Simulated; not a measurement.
Computed with DFT PBE, scalar-relativistic, plane waves, PAW, and for the lanthanide a 4f-in-core norm-conserving potential. All cells share a 660 eV cutoff and Γ-centred k meshes spaced at most about 0.3 Å⁻¹ (about 0.25 or finer for metals, 2π included). No spin polarisation in the final relaxations.

All energies are static (0 K, no zero-point motion). All come from trial cells, and lower structures may exist.

Question: Order these relaxed structures of NdSb2 by energy, lowest first, with the energy over the lowest of them.
A.

```xyz
3
Lattice="4.6088 0.0000 0.0000 0.0000 4.6088 0.0000 0.0000 0.0000 4.6296" Properties=species:S:1:pos:R:3 pbc="T T T"
Nd    0.0000    0.0000    0.0000
Sb    0.0000    2.3044    2.3148
Sb    2.3044    0.0000    2.3148
```

B.

```xyz
6
Lattice="0.0000 4.4590 4.4590 4.4590 0.0000 4.4590 4.4590 4.4590 0.0000" Properties=species:S:1:pos:R:3 pbc="T T T"
Nd    0.0000    0.0000    0.0000
Nd    2.2295    2.2295    2.2295
Sb    3.3442    5.5737    3.3442
Sb    3.3442    3.3442    5.5737
Sb    5.5737    3.3442    3.3442
Sb    5.5737    5.5737    5.5737
```

C.

```xyz
3
Lattice="5.1474 0.0000 0.0000 -2.5737 4.4578 0.0000 0.0000 0.0000 3.9147" Properties=species:S:1:pos:R:3 pbc="T T T"
Nd    0.0000    0.0000    0.0000
Sb    0.0000    2.9719    1.9574
Sb    2.5737    1.4859    1.9574
```

D.

```xyz
3
Lattice="0.0000 3.7293 3.7293 3.7293 0.0000 3.7293 3.7293 3.7293 0.0000" Properties=species:S:1:pos:R:3 pbc="T T T"
Nd    0.0000    0.0000    0.0000
Sb    1.8646    1.8646    1.8646
Sb    5.5939    5.5939    5.5939
```

Answer: A (0 meV/atom), C (214 meV/atom), D (317 meV/atom), B (389 meV/atom). Forms: A P4/mmm; C P6/mmm; D fluorite type, Fm-3m; B cubic Laves (C15) type, Fd-3m. Counting Sb atoms around Nd (those within 1.25 times the shortest such distance or 1.15 times the sum of covalent radii, 1.27 where that leaves under three): A has Nd 8; C has Nd 12; D has Nd 8; B has Nd 12. C holds Sb–Sb nets (shortest 2.97 Å) (bonds between like non-metal atoms; other contacts aren't counted).

Spin–orbit coupling, which can matter for Sb, is left out. Cells relaxed within their symmetry can be saddle points. Some candidate types were left out of the draw beforehand, so a known form may be missing.

The lanthanide is trivalent by construction, without f bands, f moments or other valences.

Cost: 4 of the runs behind this (PBE cell relaxation; inputs of 3 to 6 atoms) took 71 s to 3.2 min of wall time each, on one thread of Arm Neoverse V1. Launch command: `dft run input.yaml --threads 1 --pin off --max-ram 2560MiB --backend cpu --events-out ev --progress --plain --runs-dir out`. The hosts were shared, so the times are rough. The program was a development build.
